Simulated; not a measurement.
# Trial structures of MnC6: starts and ends

Level of theory: DFT PBE, scalar-relativistic, plane waves, PAW. All cells share a 420 eV cutoff and Γ-centred k meshes spaced about 0.3 Å⁻¹ or finer (0.25 for metals, 2π included). Collinear spin in cells that started with moments and kept them past the coarse steps, no spin elsewhere.

Each guess was relaxed in cell and atoms at zero pressure, within the symmetry of its start. These are static total energies at zero pressure. Coordination counts C atoms around Mn (those within 1.25 times the shortest such distance or 1.15 times the sum of covalent radii, 1.27 where that leaves under three).

| guess | made from | start group | V start (Å³/atom) | end group | V end (Å³/atom) | coordination at the end | gap on mesh (eV) | largest moment (μB) | E over the lowest end (meV/atom) |
| --- | --- | --- | --- | --- | --- | --- | --- | --- | --- |
| 1 | a cell proposed by chemical analogy | P6_3/mmc | 11.0 | P6_3/mmc | 8.4 | Mn 12 | 0 | 2.9 | 42 |
| 2 | a cell proposed by chemical analogy | P6/mmm | 11.0 | ? | ? | ? | ? | ? | ? |
| 3 | a cell proposed by chemical analogy | P6/mmm | 11.0 | P6/mmm | 9.2 | Mn 12 | 0 | 3.0 | 0 |
| 4 | a cell proposed by chemical analogy | R-3m | 11.0 | R-3m | 8.4 | Mn 12 | 0 | 2.8 | 39 |

Guess 2 as it starts:

```xyz
7
Lattice="4.5835 0.0000 0.0000 -2.2918 3.9695 0.0000 0.0000 0.0000 4.2244" Properties=species:S:1:pos:R:3 pbc="T T T"
Mn    0.0000    0.0000    0.0000
C     3.0558    0.0000    2.1122
C     1.5279    2.6464    2.1122
C    -1.5279    2.6464    2.1122
C     0.7638    1.3230    2.1122
C    -0.7638    1.3230    2.1122
C     1.5277    0.0000    2.1122
```

Problem. Predict the end of this guess and its energy over the lowest end.

Solution. It ends in space group P6/mmm (No. 191), with a = 4.352 Å, c = 3.630 Å, 8.5 Å³/atom and no gap; its coordination is Mn 12, with moments up to 3.0 μB. It lies 36 meV/atom over the lowest end, above guess 3 and within the noise of guess 4. Counting C atoms around Mn, this end and the lowest (guess 3) both have Mn 12. This end and the lowest (guess 3) both hold C–C nets.

Space group P6/mmm (No. 191). a = 4.352 Å, b = 4.352 Å, c = 3.630 Å, α = 90.00°, β = 90.00°, γ = 120.00°
```csv
atom,site,symmetry,x,y,z
Mn,1a,6/mmm,0.0000,0.0000,0.0000
C,6k,m2m,0.6657,0.0000,0.5000
```

Formation energies are uncorrected and refer to the elements' standard structures at the same level.

Problem. Is the lowest end bound against the elements?

Solution. No: its formation energy is +0.36 eV/atom. It can't be a ground state, since the elements alone are lower.

The k mesh leaves some 4 meV/atom of noise in the energy of each metallic cell. No dispersion correction is applied, so the spacing and binding between layers, chains or molecules are poorly described (P6/mmm at 9.2 Å³/atom), and this can change margins and order among such cells. The reference form of C is held partly by dispersion forces, which this level lacks. Another magnetic order may lie lower. Cells relaxed within their symmetry can be saddle points. A lower structure may well exist outside this small set. Some structure types and database cells were kept out of the candidates from the start, so a known form may be missing.

Run times: 8 of the runs behind this (PBE cell relaxation; inputs of 7 to 14 atoms) took 24 s to 11 min of wall time each (median 88 s), on one thread of Intel Xeon Platinum 8375C (Ice Lake). Launch command: `dft run input.yaml --threads 1 --pin off --max-ram 2560MiB --backend cpu --events-out ev --progress --plain --runs-dir out`. The hosts were shared with other jobs. The program was a development build.
